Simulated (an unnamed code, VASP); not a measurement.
Two plane-wave programs on Ni

```
Ni
1.0
     0.00000    1.72546    1.72546
     1.72546    0.00000    1.72546
     1.72546    1.72546    0.00000
Ni
1
Direct
  0.00000 0.00000 0.00000
```

Alike in both runs: task single point; functional RPBE; k mesh 25 × 25 × 25; occupations fermi-dirac, width 0.1 eV; no spin polarisation.

|  | VASP | unnamed code |
| --- | --- | --- |
| version | VASP 6.6.1 | unnamed code |
| potentials or method | VASP PAW PBE potentials, release 64 (Ni) | plane waves (420 eV) with PAW, scalar-relativistic |
| plane-wave cutoff (eV) | 520 | 420 |
| valence electrons in the cell | 10 | 18 |

|  | VASP | unnamed code | unnamed code less VASP |
| --- | --- | --- | --- |
| pressure (GPa) | 18.6 | 18.6 | +0.03 |

The two sets of potentials don't hold the same shells in valence.

Caveats: so large a pressure means that the cell lies far from this level's equilibrium, or that cutoff or potentials fall short (VASP); the potentials were made for another functional, which shifts forces and pressure (VASP); the run has no spin polarisation. Spin polarisation is off, so any magnetic state and its effect on volume and gap are missing.
